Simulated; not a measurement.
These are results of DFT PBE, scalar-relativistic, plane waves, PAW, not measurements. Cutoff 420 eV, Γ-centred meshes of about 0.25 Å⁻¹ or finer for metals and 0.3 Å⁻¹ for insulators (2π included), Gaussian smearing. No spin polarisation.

Temperature and zero-point effects are left out.

Compare these two cells of Ge2Cl, each relaxed at this level.

A.

```xyz
12
Lattice="4.1210 0.0000 0.0000 -2.0605 3.5689 0.0000 0.0000 0.0000 23.6488" Properties=species:S:1:pos:R:3 pbc="T T T"
Ge    2.0605    1.1896   15.6990
Ge    0.0000    0.0000   16.4789
Ge    2.0605    1.1896   19.7742
Ge    0.0000    0.0000   18.9943
Ge    0.0000    2.3792    7.9498
Ge    0.0000    0.0000    7.1699
Ge    0.0000    2.3792    3.8746
Ge    0.0000    0.0000    4.6545
Cl    2.0605    1.1896   13.5206
Cl    2.0605    1.1896   21.9526
Cl    0.0000    2.3792   10.1282
Cl    0.0000    2.3792    1.6962
```

B.

```xyz
6
Lattice="2.0633 1.1912 11.8061 -2.0633 1.1912 11.8061 0.0000 -2.3824 11.8061" Properties=species:S:1:pos:R:3 pbc="T T T"
Ge    0.0000    0.0000    9.7831
Ge    0.0000    0.0000   25.6352
Ge    0.0000    0.0000    1.2456
Ge    0.0000    0.0000   34.1727
Cl    0.0000    0.0000    7.6040
Cl    0.0000    0.0000   27.8143
```

Question: Which is lower in energy, and by how much?

Answer: B is lower, by 8 meV/atom. A has space group P6_3/mmc (No. 194), 29.0 Å³/atom and no gap on its mesh; B has space group R-3m (No. 166), 29.0 Å³/atom and no gap. A and B both hold Ge–Ge nets. In A, Ge on its first site is surrounded by 1 Cl at 2.18 Å and 3 Ge at 2.50 Å; Ge on its second site has 4 Ge at 2.50–2.52 Å; around Cl lies 1 Ge at 2.18 Å. In B, Ge on its first site is surrounded by 1 Cl at 2.18 Å and 3 Ge at 2.51 Å; around Ge on its second site lie 4 Ge at 2.49–2.51 Å; Cl has 1 Ge at 2.18 Å. Both come from trial cells of a structure search.

No dispersion correction is applied, so the spacing and binding between layers, chains or molecules are poorly described (P6_3/mmc, R-3m), and this can change margins and order among such cells. The zero gap of P6_3/mmc may come from the functional, which often closes small gaps, or the cell may be a true semimetal. Cells relaxed within their symmetry can be saddle points.

Both cells contain the same building block: a slab two Ge bilayers thick, capped on each face by terminal Cl. The main difference inside the slab is the conformation about the Ge–Ge bond joining the bilayers, which is eclipsed in A, as in hexagonal diamond, and staggered in B, as in cubic diamond. Staggering reduces repulsion between the back bonds, in keeping with the shorter joining bond in B, and is one possible source of its 8 meV/atom advantage. The slabs also stack differently, so a contribution from interlayer attraction can't be separated out. The nearly equal volumes and Ge–Cl distances fit a preference this small.

Every Ge atom has four two-electron bonds, either to four Ge or to three Ge and one Cl, so the formula implies neither dangling bonds nor Ge–Ge π bonding. The missing gap therefore probably reflects overlap between Ge–Ge bonding states and low-lying antibonding states with Ge s character, not a shortage of electrons for bonding. The comparison ranks two arrangements of one slab and doesn't establish stability against decomposition into Ge and more chlorine-rich phases.

Time and hardware: of two of the runs behind this (PBE cell relaxation; inputs of 6 to 12 atoms), the shorter took 14 min of wall time and the longer 18 min, on one thread of Intel Xeon at 2.5 GHz (Skylake/Cascade Lake). Launch command: `dft run input.yaml --threads 1 --pin off --max-ram 2560MiB --backend cpu --events-out ev --progress --plain --runs-dir out`. The hosts were shared with other jobs. The program was a development build.
